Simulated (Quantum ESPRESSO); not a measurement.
# Si3Cl in Quantum ESPRESSO: relaxation of the atoms with PBE

Aim: the relaxation of the atoms of Si3Cl with PBE.

Everything below comes from runs of Quantum ESPRESSO 7.5. Logs are shortened: lines on timing, memory, paths and dates and some standing lists are left out, and cuts for length are marked.

**1. Starting point**

The cell holds a slab with vacuum, 8 atoms: a = 3.868 Å, b = 3.868 Å, c = 24.226 Å, α = 90.00°, β = 90.00°, γ = 120.00°.

**2. Relaxation of the atoms, PBE**

pw.in reads:

```
&CONTROL
  calculation = 'relax'
  prefix = 'pwscf'
  outdir = './tmp'
  pseudo_dir = './pseudo'
  tprnfor = .true.
  disk_io = 'low'
  nstep = 40
  forc_conv_thr = 0.0004
  etot_conv_thr = 1d-05
/
&SYSTEM
  ibrav = 0
  nat = 8
  ntyp = 2
  ecutwfc = 55
  ecutrho = 440
  nbnd = 27
  occupations = 'smearing'
  smearing = 'gaussian'
  degauss = 0.00367493
/
&ELECTRONS
  conv_thr = 1.6d-09
  electron_maxstep = 120
  mixing_beta = 0.5
/
&IONS
  ion_dynamics = 'bfgs'
/
ATOMIC_SPECIES
Cl    35.4500 cl_pbe_v1.4.uspp.F.UPF
Si    28.0850 Si.pbe-n-rrkjus_psl.1.0.0.UPF
CELL_PARAMETERS angstrom
   3.8678033800    0.0000000000    0.0000000000
  -1.9339016900    3.3496159900    0.0000000000
   0.0000000000    0.0000000000   24.2256085300
ATOMIC_POSITIONS crystal
Cl     0.0000000000    0.0000000000    0.7316888900
Si     0.0000000000    0.0000000000    0.6466549000
Si     0.3333333300    0.6666666700    0.6140649200
Si     0.3333333300    0.6666666700    0.5162949900
Si     0.6666666700    0.3333333300    0.4837050100
Si     0.6666666700    0.3333333300    0.3859350800
Si     0.0000000000    0.0000000000    0.3533451000
Cl     0.0000000000    0.0000000000    0.2683111100
K_POINTS automatic
8 8 1 0 0 0
```

Potentials or basis: SSSP 1.3 efficiency PBE.

Run with:

```bash
> OMP_NUM_THREADS=1 mpirun -n 4 pw.x -nk 2 -in pw.in > pw.out
```

pw.out:

```text
This program is part of the open-source Quantum ESPRESSO suite
     for quantum simulation of materials; please cite
[... 6 lines left out ...]
     using ibrav=0 with symmetry is DISCOURAGED, use correct ibrav instead

     K-points division:     npool     =       2
     Subspace diagonalization in iterative solution of the eigenvalue problem:
     a serial algorithm will be used

     --------------------
     sticks:   dense  smooth     PW     G-vecs:    dense   smooth      PW
     Min         813     407    120               165179    58398    9038
     Max         814     410    121               165192    58399    9041
     Sum        1627     817    241               330371   116797   18079

     Using Slab Decomposition

     bravais-lattice index     =            0
     lattice parameter (alat)  =       7.3091  a.u.
     unit-cell volume          =    2118.0232 (a.u.)^3
     number of atoms/cell      =            8
     number of atomic types    =            2
     number of electrons       =        38.00
     number of Kohn-Sham states=           27
     kinetic-energy cutoff     =      55.0000  Ry
     charge density cutoff     =     440.0000  Ry
     scf convergence threshold =      1.6E-09
     mixing beta               =       0.5000
     number of iterations used =            8  plain     mixing
     energy convergence thresh.=      1.0E-05
     force convergence thresh. =      4.0E-04
     Exchange-correlation= PBE
                           (   1   4   3   4   0   0   0)
     nstep                     =           40

     celldm(1)=   7.309089  celldm(2)=   0.000000  celldm(3)=   0.000000
     celldm(4)=   0.000000  celldm(5)=   0.000000  celldm(6)=   0.000000

     crystal axes: (cart. coord. in units of alat)
               a(1) = (   1.000000   0.000000   0.000000 )
               a(2) = (  -0.500000   0.866025   0.000000 )
               a(3) = (   0.000000   0.000000   6.263402 )

     reciprocal axes: (cart. coord. in units 2 pi/alat)
               b(1) = (  1.000000  0.577350 -0.000000 )
               b(2) = (  0.000000  1.154701  0.000000 )
               b(3) = (  0.000000 -0.000000  0.159658 )

     PseudoPot. # 1 for Cl read from file:
     cl_pbe_v1.4.uspp.F.UPF
     Pseudo is Ultrasoft + core correction, Zval =  7.0
     Generated by new atomic code, or converted to UPF format
     Using radial grid of  909 points,  6 beta functions with:
                l(1) =   0
                l(2) =   0
                l(3) =   1
                l(4) =   1
                l(5) =   2
                l(6) =   2
     Q(r) pseudized with  8 coefficients,  rinner =    1.300   1.300   1.300
                                                       1.300   1.300

     PseudoPot. # 2 for Si read from file:
     Si.pbe-n-rrkjus_psl.1.0.0.UPF
     Pseudo is Ultrasoft + core correction, Zval =  4.0
     Generated using "atomic" code by A. Dal Corso  v.5.1
     Using radial grid of 1141 points,  6 beta functions with:
                l(1) =   0
                l(2) =   0
                l(3) =   1
                l(4) =   1
                l(5) =   2
                l(6) =   2
     Q(r) pseudized with 0 coefficients

     atomic species   valence    mass     pseudopotential
     Cl                7.00    35.45000     Cl( 1.00)
     Si                4.00    28.08500     Si( 1.00)

     12 Sym. Ops., with inversion, found

   Cartesian axes

     site n.     atom                  positions (alat units)
         1        Cl     tau(   1) = (   0.0000000   0.0000000   4.5828619  )
         2        Si     tau(   2) = (   0.0000000   0.0000000   4.0502598  )
         3        Si     tau(   3) = (  -0.0000000   0.5773503   3.8461356  )
         4        Si     tau(   4) = (  -0.0000000   0.5773503   3.2337632  )
         5        Si     tau(   5) = (   0.5000000   0.2886751   3.0296391  )
         6        Si     tau(   6) = (   0.5000000   0.2886751   2.4172667  )
         7        Si     tau(   7) = (   0.0000000   0.0000000   2.2131425  )
         8        Cl     tau(   8) = (   0.0000000   0.0000000   1.6805404  )

     number of k points=    10  Gaussian smearing, width (Ry)=  0.0037
                       cart. coord. in units 2pi/alat
        k(    1) = (   0.0000000   0.0000000   0.0000000), wk =   0.0312500
        k(    2) = (   0.0000000   0.1443376   0.0000000), wk =   0.1875000
        k(    3) = (   0.0000000   0.2886751   0.0000000), wk =   0.1875000
        k(    4) = (   0.0000000   0.4330127   0.0000000), wk =   0.1875000
        k(    5) = (   0.0000000  -0.5773503   0.0000000), wk =   0.0937500
        k(    6) = (   0.1250000   0.2165064   0.0000000), wk =   0.1875000
        k(    7) = (   0.1250000   0.3608439   0.0000000), wk =   0.3750000
        k(    8) = (   0.1250000   0.5051815   0.0000000), wk =   0.3750000
        k(    9) = (   0.2500000   0.4330127   0.0000000), wk =   0.1875000
[... 122 lines left out ...]

   -15.5401 -15.5400 -11.3320 -10.5223  -9.6738  -6.2696  -5.3544  -3.8712
    -2.4194  -2.4194  -2.4183  -2.4183  -1.6692  -0.7740  -0.7740  -0.2174
    -0.2174   0.1650   0.1650   1.6607   2.0033   2.2866   3.1806   3.1806
     3.3648   3.6815   3.6827
[... 17 lines left out ...]
   -15.3477 -15.3477  -9.8587  -9.1620  -8.3288  -6.7864  -6.1782  -5.4847
    -4.4509  -4.1193  -3.6309  -3.1748  -2.9319  -2.8930  -2.4737  -2.0246
    -1.4874  -1.2196  -0.8025   1.1880   1.7637   2.1134   2.4926   3.3118
     3.9585   4.4263   5.2240

          k = 0.0000-0.5774 0.0000 ( 14602 PWs)   bands (ev):

   -15.3134 -15.3134  -9.1995  -8.7222  -8.0088  -7.2140  -6.5477  -6.5103
    -4.4758  -4.1823  -3.8553  -3.4353  -3.0202  -2.9717  -2.2895  -2.1506
    -1.7637  -1.3265  -0.9196   1.1321   1.7612   1.9379   1.9816   3.0198
     4.3919   4.5231   4.5498
[... 31 lines left out ...]
   -15.2898 -15.2898  -8.7202  -8.3881  -7.6406  -7.4657  -6.5917  -6.4451
    -4.4009  -4.3707  -4.1499  -4.0204  -3.5361  -3.2635  -3.2469  -2.5545
    -2.3469  -1.8522  -1.5024   2.0168   2.9858   3.0144   3.9106   4.5797
     4.8680   5.1478   5.6164

     the Fermi energy is     0.5772 ev

!    total energy              =    -135.30321360 Ry
     estimated scf accuracy    <          8.5E-13 Ry
     smearing contrib. (-TS)   =      -0.00000000 Ry
     internal energy E=F+TS    =    -135.30321360 Ry

     The total energy is F=E-TS. E is the sum of the following terms:
     one-electron contribution =    -544.06279368 Ry
     hartree contribution      =     282.14211891 Ry
     xc contribution           =     -55.72718344 Ry
     ewald contribution        =     182.34464462 Ry

     convergence has been achieved in   8 iterations

     negative rho (up, down):  2.918E-02 0.000E+00

     Forces acting on atoms (cartesian axes, Ry/au):

     atom    1 type  1   force =     0.00000000    0.00000000    0.00033041
     atom    2 type  2   force =    -0.00000000   -0.00000000   -0.00023418
     atom    3 type  2   force =     0.00000000    0.00000000   -0.00041252
     atom    4 type  2   force =     0.00000000    0.00000000   -0.00031737
     atom    5 type  2   force =     0.00000000    0.00000000    0.00031737
     atom    6 type  2   force =     0.00000000    0.00000000    0.00041252
     atom    7 type  2   force =    -0.00000000   -0.00000000    0.00023418
     atom    8 type  1   force =     0.00000000   -0.00000000   -0.00033041

     Total force =     0.000933     Total SCF correction =     0.000001
     Energy error            =      3.2E-06 Ry
     Gradient error          =      4.1E-04 Ry/Bohr

     number of scf cycles    =  10
     number of bfgs steps    =   9

     energy             old  =    -135.3032103820 Ry
     energy             new  =    -135.3032135956 Ry

     CASE: energy            _new < energy            _old

     new trust radius        =       0.0030840937 bohr
     new conv_thr            =            1.6E-11 Ry

ATOMIC_POSITIONS (crystal)
Cl               0.0000000000       -0.0000000000        0.7315756522
Si              -0.0000000000       -0.0000000000        0.6458778463
Si               0.3333333300        0.6666666700        0.6140651600
Si               0.3333333300        0.6666666700        0.5163202064
Si               0.6666666700        0.3333333300        0.4836797936
Si               0.6666666700        0.3333333300        0.3859348400
Si              -0.0000000000       -0.0000000000        0.3541221537
Cl               0.0000000000        0.0000000000        0.2684243478

     NEW-OLD atomic charge density approx. for the potential

     negative rho (up, down):  2.917E-02 0.000E+00

     Self-consistent Calculation

     iteration #  1     ecut=    55.00 Ry     beta= 0.50
     Davidson diagonalization with overlap
     ethr =  1.00E-06,  avg # of iterations =  2.0

     Threshold (ethr) on eigenvalues was too large:
     Diagonalizing with lowered threshold

     Davidson diagonalization with overlap
     ethr =  8.79E-09,  avg # of iterations =  5.4

     negative rho (up, down):  2.918E-02 0.000E+00
[... 67 lines left out ...]
     iteration #  9     ecut=    55.00 Ry     beta= 0.50
     Davidson diagonalization with overlap
     ethr =  1.00E-13,  avg # of iterations =  2.7

     negative rho (up, down):  2.918E-02 0.000E+00

     End of self-consistent calculation

          k = 0.0000 0.0000 0.0000 ( 14611 PWs)   bands (ev):

   -15.5393 -15.5391 -11.3373 -10.5235  -9.6751  -6.2708  -5.3537  -3.8710
    -2.4187  -2.4187  -2.4177  -2.4177  -1.6684  -0.7798  -0.7798  -0.2183
    -0.2183   0.1630   0.1630   1.6578   2.0023   2.2842   3.1780   3.1780
     3.3666   3.6808   3.6824
[... 17 lines left out ...]
   -15.3469 -15.3468  -9.8638  -9.1633  -8.3303  -6.7888  -6.1790  -5.4872
    -4.4515  -4.1192  -3.6318  -3.1745  -2.9319  -2.8925  -2.4744  -2.0301
    -1.4880  -1.2203  -0.8038   1.1841   1.7629   2.1133   2.4912   3.3125
     3.9604   4.4247   5.2255

          k = 0.0000-0.5774 0.0000 ( 14602 PWs)   bands (ev):

   -15.3125 -15.3125  -9.2046  -8.7245  -8.0104  -7.2151  -6.5479  -6.5144
    -4.4761  -4.1820  -3.8560  -3.4348  -3.0205  -2.9712  -2.2902  -2.1559
    -1.7649  -1.3271  -0.9208   1.1273   1.7608   1.9380   1.9818   3.0189
     4.3904   4.5263   4.5510
[... 31 lines left out ...]
   -15.2889 -15.2889  -8.7251  -8.3915  -7.6415  -7.4667  -6.5930  -6.4483
    -4.4033  -4.3710  -4.1502  -4.0205  -3.5368  -3.2632  -3.2499  -2.5550
    -2.3470  -1.8530  -1.5029   2.0159   2.9864   3.0154   3.9100   4.5764
     4.8674   5.1501   5.6143

     the Fermi energy is     0.5759 ev

!    total energy              =    -135.30321539 Ry
     estimated scf accuracy    <          7.4E-13 Ry
     smearing contrib. (-TS)   =      -0.00000000 Ry
     internal energy E=F+TS    =    -135.30321539 Ry

     The total energy is F=E-TS. E is the sum of the following terms:
     one-electron contribution =    -544.50420837 Ry
     hartree contribution      =     282.36194247 Ry
     xc contribution           =     -55.72820890 Ry
     ewald contribution        =     182.56725941 Ry

     convergence has been achieved in   9 iterations

     negative rho (up, down):  2.918E-02 0.000E+00

     Forces acting on atoms (cartesian axes, Ry/au):

     atom    1 type  1   force =     0.00000000    0.00000000    0.00022410
     atom    2 type  2   force =     0.00000000    0.00000000   -0.00010627
     atom    3 type  2   force =     0.00000000   -0.00000000   -0.00012022
     atom    4 type  2   force =     0.00000000    0.00000000   -0.00008653
     atom    5 type  2   force =     0.00000000    0.00000000    0.00008653
     atom    6 type  2   force =    -0.00000000   -0.00000000    0.00012022
     atom    7 type  2   force =     0.00000000    0.00000000    0.00010627
     atom    8 type  1   force =     0.00000000    0.00000000   -0.00022410

     Total force =     0.000409     Total SCF correction =     0.000003
     Energy error            =      1.8E-06 Ry
     Gradient error          =      2.2E-04 Ry/Bohr

     bfgs converged in  11 scf cycles and  10 bfgs steps
     (criteria: energy <  1.0E-05 Ry, force <  4.0E-04 Ry/Bohr)

     End of BFGS Geometry Optimization

     Final energy             =    -135.3032153931 Ry

Begin final coordinates

ATOMIC_POSITIONS (crystal)
Cl               0.0000000000       -0.0000000000        0.7315756522
Si              -0.0000000000       -0.0000000000        0.6458778463
Si               0.3333333300        0.6666666700        0.6140651600
Si               0.3333333300        0.6666666700        0.5163202064
Si               0.6666666700        0.3333333300        0.4836797936
Si               0.6666666700        0.3333333300        0.3859348400
Si              -0.0000000000       -0.0000000000        0.3541221537
Cl               0.0000000000        0.0000000000        0.2684243478
End final coordinates

=------------------------------------------------------------------------------=
   JOB DONE.
=------------------------------------------------------------------------------=
```

Run time: 6.3 min. Hardware: 4 MPI ranks of Arm Neoverse V1, shared host; peak memory 1.6 GiB.

Results:

```
Free energy                  : -1840.8940 eV
Energy gained by relaxing    : 0.8 meV/atom
Ionic steps                  : 11
Largest force after relaxing : 0.006 eV/Å
Band gap on the k mesh       : 0.96 eV, indirect (least direct gap 1.49 eV)
```

Forces on the atoms (eV/Å):
```
Cl   0.000  0.000  0.006
Si   0.000  0.000 -0.003
Si   0.000  0.000 -0.003
Si   0.000  0.000 -0.002
Si   0.000  0.000  0.002
Si   0.000  0.000  0.003
Si   0.000  0.000  0.003
Cl   0.000  0.000 -0.006
```

Step by step:
```
step  energy change (eV)  largest force (eV/Å)
   1              0.0000                0.3861
   2             -0.0058                0.1035
   3             -0.0062                0.0234
   4             -0.0063                0.0262
   5             -0.0063                0.0223
   6             -0.0064                0.0138
   7             -0.0064                0.0147
   8             -0.0064                0.0160
   9             -0.0065                0.0150
  10             -0.0065                0.0106
  11             -0.0065                0.0058
```

Final structure:
```
CELL_PARAMETERS angstrom
3.86780 0.00000 0.00000
-1.93390 3.34962 0.00000
0.00000 0.00000 24.22561
ATOMIC_POSITIONS crystal
Cl 0.00000 0.00000 0.73158
Si 0.00000 0.00000 0.64588
Si 0.33333 0.66667 0.61407
Si 0.33333 0.66667 0.51632
Si 0.66667 0.33333 0.48368
Si 0.66667 0.33333 0.38593
Si 0.00000 0.00000 0.35412
Cl 0.00000 0.00000 0.26842
```

PBE gaps usually lie below the measured ones, often by a third to a half.
